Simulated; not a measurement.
# LiPbO: from a guess to a relaxed structure

Method: DFT PBE, scalar-relativistic, plane waves, PAW. Cutoff 420 eV, Gaussian smearing, Γ-centred meshes. Cell and atoms relax first on a coarse mesh and then on a finer one. In between, the cell is made exact in the group found at 0.06 Å. In metals the finer mesh still leaves noise of several meV/atom or more. The steps can't lower the symmetry of their start. No spin polarisation.

Recipe of this trial structure of LiPbO: ordered mixture on the cation sites of antifluorite (P4/nmm, No. 129) (occupants of the shared sites, in ratio, Li: 2, Pb: 2). The dimensions are guesses.

```cif
data_structure
_symmetry_space_group_name_H-M 'P4/nmm:1'
_symmetry_Int_Tables_number 129
_cell_length_a 3.3607
_cell_length_b 3.3607
_cell_length_c 4.7527
_cell_angle_alpha 90.000
_cell_angle_beta 90.000
_cell_angle_gamma 90.000
_cell_volume 53.68
loop_
_atom_site_label
_atom_site_type_symbol
_atom_site_symmetry_multiplicity
_atom_site_Wyckoff_symbol
_atom_site_fract_x
_atom_site_fract_y
_atom_site_fract_z
_atom_site_occupancy
Li1 Li 2 a 0.00000 0.00000 0.00000 1
Pb1 Pb 2 b 0.50000 0.50000 0.50000 1
O1 O 2 c 0.50000 0.00000 0.75000 1
```

Energies over the elements count from the elements' standard structures at the same level (O₂ as a molecule), with no fitted energy shifts.

Task: Which structure results?

Result: The symmetry stays P4/nmm (No. 129). The volume per atom grows by 88.5 %, from 8.9 to 16.9 Å³. The shortest distance goes from 2.06 Å (Li–O and Pb–O) to 2.24 Å (Li–O). The energy falls by about 3.7 eV/atom (the start's value is from the coarse mesh). Conventional cell: a = 4.115 Å, c = 5.974 Å. Li has 4 O at 2.24 Å, 4 Li at 2.91 Å and 2 Pb at 2.99 Å; around Pb lie 4 Pb at 2.91 Å, 4 O at 2.94 Å and 2 Li at 2.99 Å; O has 4 Li at 2.24 Å and 4 Pb at 2.94 Å.

```cif
data_structure
_symmetry_space_group_name_H-M 'P4/nmm:1'
_symmetry_Int_Tables_number 129
_cell_length_a 4.1149
_cell_length_b 4.1149
_cell_length_c 5.9743
_cell_angle_alpha 90.000
_cell_angle_beta 90.000
_cell_angle_gamma 90.000
_cell_volume 101.16
loop_
_atom_site_label
_atom_site_type_symbol
_atom_site_symmetry_multiplicity
_atom_site_Wyckoff_symbol
_atom_site_fract_x
_atom_site_fract_y
_atom_site_fract_z
_atom_site_occupancy
Li1 Li 2 a 0.00000 0.00000 0.00000 1
Pb1 Pb 2 b 0.50000 0.50000 0.50000 1
O1 O 2 c 0.50000 0.00000 0.85188 1
```

Task: Give its energy and gap.

Result:

* Energy over the elements: −0.69 eV/atom
* Gap on the 10×10×6 mesh of the 6-atom cell: 0 eV (a metal)

It lies below the elements, which doesn't yet make it stable against other compounds or structures.

The last run used Gaussian smearing of 0.10 eV. These runs have no spin–orbit coupling, which can matter for Pb. Symmetry constrained the relaxation, so the result can be a saddle point.

Wall time of the runs with 6 atoms in the input, where recorded: PBE single point, 3.4 s; PBE cell relaxation (2 runs), 60 to 73 s each. They ran on one thread of Arm Neoverse V2. Launch command: `dft run input.yaml --threads 1 --pin off --max-ram 2048MiB --backend cpu --events-out ev --progress --plain --runs-dir out`. This isn't a like-for-like benchmark. The hosts were shared, so the times are rough. The program was a development build.
